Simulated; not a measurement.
A relaxed cell of FeS against its rivals

Atoms and cell were relaxed at zero pressure (-10.6 % in volume from the start). The relaxed cell:

```
Fe S
1.0
     2.71803    2.71797    0.00001
    -2.71801    2.71796   -0.00002
     0.00003   -0.00001    5.13303
Fe S
2 2
Direct
  0.00061 0.00065 0.00060
  0.50062 0.50065 0.50060
  0.50061 0.00064 0.25060
  0.00062 0.50064 0.75060
```

Space group I-4m2 (No. 119); conventional cell a = 3.844 Å, b = 3.844 Å, c = 5.133 Å, α = 90.00°, β = 90.00°, γ = 90.00°.

Method: r2SCAN, PAW datasets, plane waves to 500 eV, 6×6×4 Γ-centred mesh, fermi-dirac occupations of width 0.027 eV. Spin: collinear; no U, no spin-orbit coupling. Moments: Fe1 down, Fe2 up.

Problem. What is its formation energy?

Solution. -0.490 eV an atom at 0 K against the elements' lowest computed crystals and the free molecules of gases, with no empirical correction.

Problem. Does it lie on the convex hull?

Solution. Among the phases that we computed and relaxed alike, the lowest mixture with other formulas is 25 % Fe + 75 % FeS$_{2}$ (shares of atoms). The cell lies 102 meV an atom below it, so this formula doesn't split. No lower structure of the same formula is in the table beyond the error of 20 meV, so it is stable at this level.

The start was: a known structure type with other elements put in, at an estimated volume. An invented cell need not be a known compound.

Caveats: differences under 20 meV an atom lie within the error of meshes and cutoff.

Cost: the run behind this (4 atoms in its input) took 13 min of wall time on 2 threads of Intel Xeon Platinum 8375C (Ice Lake). Launch command: `dft run input.yaml --threads 2 --pin off --max-ram 4096MiB --backend cpu --events-out ev --progress --plain --runs-dir out`. The host was shared, and the program was a development build.
